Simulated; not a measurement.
The calculation used an electronic-structure code, DFT PBE, scalar-relativistic, plane waves, PAW. Settings: cutoff 420 eV, Γ-centred meshes spaced at most about 0.3 Å⁻¹, and about 0.25 Å⁻¹ or finer for metals (2π included), Gaussian smearing. Spin is collinear in cells that carry moments; the others ran without spin or lost their moments.

Each guess is relaxed in cell and atoms at zero pressure, on a coarse mesh first where it starts far from rest and then on a converged one. The steps can't lower the symmetry of the start, but it can rise. Energies are static (0 K, no zero-point motion).

Two unrelaxed guesses for TiIn4:

A.

```cif
data_structure
_symmetry_space_group_name_H-M 'P6/mmm'
_symmetry_Int_Tables_number 191
_cell_length_a 4.2743
_cell_length_b 4.2743
_cell_length_c 8.3747
_cell_angle_alpha 90.000
_cell_angle_beta 90.000
_cell_angle_gamma 120.000
_cell_volume 132.50
loop_
_atom_site_label
_atom_site_type_symbol
_atom_site_symmetry_multiplicity
_atom_site_Wyckoff_symbol
_atom_site_fract_x
_atom_site_fract_y
_atom_site_fract_z
_atom_site_occupancy
Ti1 Ti 1 a 0.00000 0.00000 0.00000 1
In1 In 4 h 0.33333 0.66667 0.32167 1
```

B.

```cif
data_structure
_symmetry_space_group_name_H-M 'Im-3m'
_symmetry_Int_Tables_number 229
_cell_length_a 6.0512
_cell_length_b 6.0512
_cell_length_c 6.0512
_cell_angle_alpha 90.000
_cell_angle_beta 90.000
_cell_angle_gamma 90.000
_cell_volume 221.58
loop_
_atom_site_label
_atom_site_type_symbol
_atom_site_symmetry_multiplicity
_atom_site_Wyckoff_symbol
_atom_site_fract_x
_atom_site_fract_y
_atom_site_fract_z
_atom_site_occupancy
Ti1 Ti 2 a 0.00000 0.00000 0.00000 1
In1 In 8 c 0.25000 0.25000 0.25000 1
```

Question: Where do they end, and which end is lower?

Answer: B ends lower, by 211 meV/atom. A: P6/mmm at 26.5 Å³/atom → P6/mmm at 26.4 Å³/atom; B: Im-3m at 22.2 Å³/atom → Im-3m at 27.9 Å³/atom. Counting all near atoms (those within 1.25 times the shortest distance at each site; a plus sign parts nearer from farther groups), the end of A has Ti 12, In 3+5 and the end of B has Ti 8, In 2+6. End of A. Conventional cell: a = 4.892 Å, c = 6.372 Å. Around Ti lie 12 In at 3.25 Å; In is surrounded by 3 In at 2.82 Å, 2 In at 3.16–3.22 Å and 3 Ti at 3.25 Å. End of B. Conventional cell: a = 6.536 Å. Ti has 8 In at 2.83 Å; In has 2 Ti at 2.83 Å and 6 In at 3.27 Å.

Ends held by symmetry can be saddle points. Even the lowest of the cells shown lies +0.04 eV/atom against the elements. Another magnetic order may lie lower. Some types were kept out of the candidates beforehand, so the set may lack a known form.
